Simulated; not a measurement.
Pressure against volume in HfSi₂B₄

The structure comes from a proposed guess, relaxed at this level; another structure or a mixture of phases may lie lower.

Theory: DFT PBE, scalar-relativistic, plane waves, PAW. Settings of the last relaxation (7-atom cell): 420 eV, 12×12×4 k points, Gaussian smearing of 0.10 eV, no spin polarisation.

```
Hf Si B
1.0
     3.04096    0.00000    0.00000
    -1.52048    2.63355    0.00000
     0.00000    0.00000    9.71778
Hf Si B
1 2 4
Direct
  0.00000 0.00000 0.00000
  0.00000 0.00000 0.63271
  0.00000 0.00000 0.36729
  0.66667 0.33333 0.18619
  0.33333 0.66667 0.18619
  0.33333 0.66667 0.81381
  0.66667 0.33333 0.81381
```

The cell was set to several volumes, with shape and atoms relaxed at each where symmetry leaves them free. Pressure is positive in compression, and energies count from the lowest row. No row has a gap on its mesh.

```csv
row,V (Å³/atom),P (GPa),ΔE (meV/atom)
1,9.784,21.39,80.0
2,10.117,14.74,42.7
3,10.451,?,?
4,10.784,4.28,4.4
5,11.118,-0.01,0.0
6,11.451,-3.70,3.9
7,11.785,-6.70,14.9
8,12.230,-8.35,36.7
```

Question: Find B = −V·ΔP/ΔV from rows 4 and 6 and from rows 1 and 2, and from the two its slope B′ and its value B0 at zero pressure.

Answer: Rows 4 and 6 give −(10.784 + 11.451)/2 × (-3.70 − (4.28))/(11.451 − 10.784) = 133.0 GPa at a mean pressure of 0.29 GPa. Rows 1 and 2 give −(9.784 + 10.117)/2 × (14.74 − (21.39))/(10.117 − 9.784) = 198.7 GPa at a mean pressure of 18.07 GPa. So B′ = (198.7 − 133.0)/(18.07 − (0.29)) = 3.70 and B0 = 133.0 − 3.70 × (0.29) = 131.9 GPa. A third-order Birch–Murnaghan fit to all the energies gives B0 = 126.0 GPa and B′ = 4.5.

Question: Estimate the pressure and energy of row 3.

Answer: From row 5, V0 = 11.118 × (1 + (-0.01)/131.9) = 11.117 Å³/atom. Murnaghan's form P = (B0/B′)·[(V0/V)^B′ − 1] gives (131.9/3.70) × [(11.117/10.451)^3.70 − 1] = 9.15 GPa; the computed pressure is 9.11 GPa, so the estimate is off by +0.04 GPa. The work of compression from row 4, with the mean of the two pressures, gives ΔE = 4.4 + (9.15 + 4.28)/2 × (10.784 − 10.451)/160.2 × 1000 = 18.4 meV/atom (1 eV/Å³ = 160.2 GPa); the computed value is 18.2 meV/atom.

These runs have no spin–orbit coupling, which can matter for Hf. All volumes keep the k mesh of the relaxed cell. Symmetry constrained the relaxation, so the result can be a saddle point.

Wall time of the runs with 7 atoms in the input, where recorded: PBE cell relaxation (2 runs), 19 to 37 s each; PBE fixed-volume relaxation (7 runs), 50 s to 1.8 min each. They ran on one thread of Intel Xeon Platinum 8259CL (Skylake/Cascade Lake). Launch command: `dft run input.yaml --threads 1 --pin off --max-ram 2560MiB --backend cpu --events-out ev --progress --plain --runs-dir out`. The times give a sense of scale, and aren't a controlled comparison. The hosts were shared with other jobs. The program was a development build.
